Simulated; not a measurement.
# Cu started on a Si site in rutile SiO2, 72 atoms, charge −1

The calculation used an electronic-structure code, DFT, PBEsol, PAW, plane waves.

Command:

```sh
dft run in.yaml --threads 8 --pin off --max-ram 118750MiB --runs-dir r --events-out ev --progress --plain --backend cuda --devices 0, --max-vram 170GiB
```

The input less its lattice and atoms (starting moments on atoms near the defect: 2 μB in all):

```yaml
crystal:
  symmetry: { detect: false }
kpoints:
  mp_grid: { grid: [1, 1, 1], shift: [0.25, 0.25, 0.25] }
hamiltonian:
  xc: pbesol
total_charge: -1
magnetization:
  spin_polarized: true
scf:
  occupations: { method: fermi_dirac, width: 0.01 }
relax:
  f_tol: 0.03
  max_steps: 80
  escape_saddle: false
  adjacent_minimum: "off"
output:
  forces: true
  eigenvalues: true
  populations: true
  charged_corrections: { epsilon: 11 }
```

Start:

```xyz
72
Lattice="8.3887 0.0000 0.0000 0.0000 8.3887 0.0000 0.0000 0.0000 8.0356" Properties=species:S:1:pos:R:3 pbc="T T T"
Si    0.0072    8.3787    0.0011
Si    8.3670    8.3810    2.6895
Si    8.3861    0.0409    5.3416
Si    0.0423    4.1520    0.0080
Si    0.0146    4.2069    2.7001
Si    0.0118    4.1883    5.3546
Si    4.1452    8.3814    8.0322
Si    4.1891    8.3757    2.7172
Si    4.2048    8.3856    5.3547
Si    4.2108    4.1815    8.0211
Si    4.2052    4.1861    5.3946
Si    2.0591    2.1078    1.3360
Si    2.0731    2.1363    4.0499
Si    2.0762    2.1127    6.7069
Si    2.1287    6.2822    1.3473
Si    2.0987    6.2713    4.0201
Si    2.1023    6.3192    6.6813
Si    6.2864    2.1229    1.3848
Si    6.3086    2.1206    3.9931
Si    6.2768    2.1242    6.6715
Si    6.2853    6.2789    1.3341
Si    6.3143    6.3185    3.9986
Si    6.3227    6.2906    6.7038
Cu    4.2196    4.1806    2.6546
O     1.3226    1.2624    0.0055
O     1.2521    1.2992    2.6743
O     1.3212    1.2664    5.3641
O     1.2845    5.4627    0.0095
O     1.2965    5.4896    2.6757
O     1.2859    5.4624    5.3520
O     5.4575    1.3051    0.0111
O     5.4940    1.2761    2.6879
O     5.4735    1.2681    5.3658
O     5.4910    5.4751    8.0210
O     5.4690    5.4802    2.6825
O     5.4608    5.4786    5.3574
O     2.8958    2.9218    0.0010
O     2.8776    2.9490    2.6969
O     2.8859    2.9660    5.3489
O     2.8957    7.0978    0.0299
O     2.9112    7.1504    2.6858
O     2.9425    7.0590    5.3387
O     7.1080    2.8733    0.0328
O     7.0982    2.9318    2.7184
O     7.0760    2.9135    5.3584
O     7.0868    7.1304    8.0229
O     7.1088    7.0506    2.6647
O     7.0883    7.1112    5.3491
O     0.8222    3.3904    1.3309
O     0.7689    3.3707    4.0211
O     0.8104    3.3967    6.6926
O     0.8062    7.5539    1.3378
O     0.8407    7.5879    4.0005
O     0.7758    7.5841    6.7300
O     5.0134    3.4037    1.3523
O     5.0382    3.3764    4.0371
O     4.9983    3.3720    6.6866
O     5.0075    7.6038    1.3611
O     4.9974    7.5564    4.0491
O     4.9745    7.5774    6.6897
O     3.3989    0.7952    1.3475
O     3.3818    0.8017    4.0314
O     3.3899    0.8489    6.6870
O     3.4010    5.0122    1.3168
O     3.3738    5.0387    4.0075
O     3.3802    5.0242    6.6846
O     7.5883    0.8201    1.3352
O     7.5814    0.8016    4.0383
O     7.5557    0.8159    6.7127
O     7.5609    5.0010    1.3349
O     7.6154    5.0037    4.0192
O     7.5683    5.0198    6.7072
```

Steps:

| step | energy less the first (eV) | largest force component (eV/Å) |
| --- | --- | --- |
| start | 0.000 | 4.529 |
| 1 | -1.687 | 2.546 |
| 2 | -2.554 | 0.722 |
| 3 | -2.639 | 0.149 |
| 4 | -2.640 | 0.035 |
| 5 | -2.640 | 0.013 |

End:

```xyz
72
Lattice="8.3887 0.0000 0.0000 0.0000 8.3887 0.0000 0.0000 0.0000 8.0356" Properties=species:S:1:pos:R:3 pbc="T T T"
Si    8.3881    0.0026    0.0041
Si    8.3882    0.0026    2.6820
Si    8.3882    0.0027    5.3599
Si    8.3886    4.1973    0.0009
Si    8.3883    4.1970    2.6820
Si    8.3879    4.1968    5.3631
Si    4.1941    0.0030    0.0009
Si    4.1939    0.0026    2.6820
Si    4.1936    0.0023    5.3631
Si    4.1946    4.1977    0.0048
Si    4.1931    4.1962    5.3593
Si    2.0890    2.0921    1.3438
Si    2.0888    2.0919    4.0210
Si    2.0976    2.1008    6.7005
Si    2.1080    6.2832    1.3335
Si    2.1078    6.2830    4.0305
Si    2.0966    6.2943    6.6999
Si    6.2800    2.1110    1.3335
Si    6.2798    2.1109    4.0305
Si    6.2912    2.0997    6.6998
Si    6.2989    6.3021    1.3431
Si    6.2987    6.3018    4.0202
Si    6.2901    6.2931    6.6992
Cu    4.1938    4.1970    2.6820
O     1.2776    1.2808    0.0013
O     1.2587    1.2618    2.6822
O     1.2775    1.2805    5.3630
O     1.2575    5.4960    8.0249
O     1.2912    5.4740    2.6816
O     1.2573    5.4964    5.3747
O     5.4930    1.2606    8.0249
O     5.4710    1.2940    2.6816
O     5.4934    1.2603    5.3747
O     5.4913    5.4940    8.0342
O     5.5402    5.5436    2.6819
O     5.4903    5.4932    5.3636
O     2.8973    2.9009    0.0005
O     2.8474    2.8505    2.6821
O     2.8964    2.8999    5.3655
O     2.8943    7.1337    8.0249
O     2.9167    7.1000    2.6825
O     2.8947    7.1335    5.3748
O     7.1304    2.8976    8.0249
O     7.0965    2.9200    2.6825
O     7.1301    2.8980    5.3748
O     7.1103    7.1134    0.0011
O     7.1290    7.1322    2.6818
O     7.1100    7.1132    5.3627
O     0.8034    3.3798    1.3383
O     0.8036    3.3799    4.0260
O     0.8188    3.3883    6.7001
O     0.8157    7.5752    1.3398
O     0.8157    7.5751    4.0242
O     0.8090    7.5817    6.6999
O     5.0526    3.3434    1.2209
O     5.0465    3.3374    4.1431
O     5.0071    3.3835    6.6998
O     5.0109    7.5872    1.3380
O     5.0110    7.5874    4.0258
O     5.0024    7.5718    6.6996
O     3.3768    0.8066    1.3382
O     3.3769    0.8069    4.0260
O     3.3853    0.8222    6.7001
O     3.3414    5.0568    1.2209
O     3.3350    5.0504    4.1432
O     3.3806    5.0104    6.6999
O     7.5721    0.8189    1.3398
O     7.5720    0.8188    4.0242
O     7.5786    0.8123    6.6998
O     7.5841    5.0141    1.3381
O     7.5844    5.0142    4.0257
O     7.5689    5.0057    6.6996
```

The run converged.

Time: 5.5 s of wall time on one NVIDIA GB200 with 8 processor threads, on a host shared with other runs; peak host memory 1.9 GiB.

(1) How much energy did the relaxation gain, and which atom moved most?

The moment started at 2 μB and ended at 2.0 μB; no other spin state is shown. The one k point has no symmetry partners, which can distort the end along one axis.

## Answers

(1) 2.64 eV in 5 steps, from a start with small random displacements; atom 55 (O) moved 0.15 Å, the median atom 0.03 Å (drift of the whole cell removed).
